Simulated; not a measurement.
O-17 NMR of the central transition in TaNO with one atom moved

Cell: an entry of the Crystallography Open Database (COD), relaxed with PBE at fixed cell and then changed (atom 12 (O) moved by 0.10 Å).

```
Ta N O
1.0
     4.99000    0.00000    0.00000
     0.00000    5.05000    0.00000
    -0.88509    0.00000    5.12412
Ta N O
4 4 4
Direct
  0.29376 0.04566 0.21589
  0.70624 0.54566 0.28411
  0.70624 0.95434 0.78411
  0.29376 0.45434 0.71589
  0.44285 0.75589 0.47979
  0.55715 0.25589 0.02021
  0.55715 0.24411 0.52021
  0.44285 0.74411 0.97979
  0.06210 0.32583 0.34671
  0.93790 0.82583 0.15329
  0.93790 0.67417 0.65329
  0.07541 0.17862 0.86277
```

Atoms are numbered from 1 in the order listed; like atoms form one site, named after its first atom.

Method: Kohn–Sham DFT, PBE, plane waves and PAW (field gradients read without the response of the frozen cores, which leaves them typically 4 to 6 % off), scalar-relativistic, 420 eV cutoff, Γ-centred 4×4×4 k-points, Fermi–Dirac smearing 0.02 eV.

O-17 has I = 5/2 and Q = -25.58 mb (Pyykkö 2018); at 35.2 T its Larmor frequency is ν₀ = 203.3 MHz. Only the quadrupole interaction is simulated: positions count from each site's isotropic chemical shift, and J coupling is left out, as are shift anisotropy and dipolar coupling, which fast spinning averages.

**Question.** What does the O-17 spectrum (fast magic-angle spinning) show for each site?

**Answer.** 

| site | first shell | C_Q (MHz) | η | P_Q (MHz) | δ_QIS (ppm) | breadth (kHz) |
| --- | --- | --- | --- | --- | --- | --- |
| O9 | 3 Ta at 2.02–2.17 Å | 1.82 | 0.94 | 2.07 | -0.622 | 0.280 |
| O10 | 3 Ta at 2.02–2.17 Å | 1.88 | 0.81 | 2.08 | -0.626 | 0.288 |
| O11 | 3 Ta at 2.02–2.17 Å | 1.79 | 0.95 | 2.05 | -0.608 | 0.273 |
| O12 | 3 Ta at 2.00–2.14 Å | 1.80 | 0.75 | 1.96 | -0.558 | 0.259 |

δ_QIS = −(ν_Q²/30ν₀²)[I(I+1) − 3/4](1 + η²/3) × 10⁶ ppm with ν_Q = 3|C_Q|/[2I(2I−1)]; it falls as 1/B₀² in ppm, and the breadth as 1/B₀ in kHz.

Without spin–orbit coupling the gradients at and beside Ta can be off by some per cent, at some sites by more. The atoms aren't relaxed after the move (largest force 1.6 eV/Å).

The run took 24 s of wall time (25 s of CPU time) and 0.54 GiB at its peak, on 1 thread of Intel Xeon Platinum 8375C CPU @ 2.90GHz (Ice Lake) (x86_64; 8 cores open to the job, memory cap 3.0 GiB, no GPU), a shared host with a load of 0.7 a core.
